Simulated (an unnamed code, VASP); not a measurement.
# ZnO with different potentials

System: ZnO (zinc blende type, first atom moved by 0.06 Å along [111]), 2 atoms in the cell.

```
CELL_PARAMETERS angstrom
0.00000 2.31000 2.31000
2.31000 0.00000 2.31000
2.31000 2.31000 0.00000
ATOMIC_POSITIONS crystal
Zn 0.00750 0.00750 0.00750
O 0.25000 0.25000 0.25000
```

All runs use HSE06; k-mesh 4×4×4 Γ-centred; Fermi–Dirac smearing of 0.05 eV; no spin polarisation. Exact exchange at q = 0 is regularized (HFRCUT = 0 in VASP). VASP pressures are printed at a fixed basis; the unnamed code's pressures include its basis correction. The all-electron reference is a plane-wave run on PAW datasets generated for this crystal and functional, not LAPW.

| run | pressure (GPa) | Fx on Zn1 (eV/Å) |
| --- | --- | --- |
| unnamed code with JTH PAW, 1380 eV | -4.33 | -0.263 |
| unnamed-code PAW hard set, 700 eV | -4.13 | -0.261 |
| unnamed code hand-made PAW, 930 eV | -4.10 | -0.260 |
| VASP, Zn/O, 520 eV | -3.12 | -0.270 |
| unnamed-code PAW soft set 1, 420 eV | -4.04 | -0.260 |

**Question.** What does the all-electron calculation give for these quantities?

**Answer.** Unnamed-code all-electron PAW datasets made for this crystal, 540 eV: pressure -4.12 GPa, Fx on Zn1 -0.259 eV/Å. All forces:

| atom | Fx (eV/Å) | Fy (eV/Å) | Fz (eV/Å) |
| --- | --- | --- | --- |
| Zn1 | -0.259 | -0.259 | -0.259 |
| O2 | 0.259 | 0.259 | 0.259 |

The k-mesh is coarse, so these values belong to this mesh and can lie far from the converged ones. This cubic structure is a model: it isn't the usual form of the substance at ambient conditions, and such phases are metastable or hypothetical. Potentials made with PBE were used with another functional (at least in: the unnamed code with JTH PAW, 1380 eV; unnamed-code PAW hard set, 700 eV; VASP, Zn/O, 520 eV).
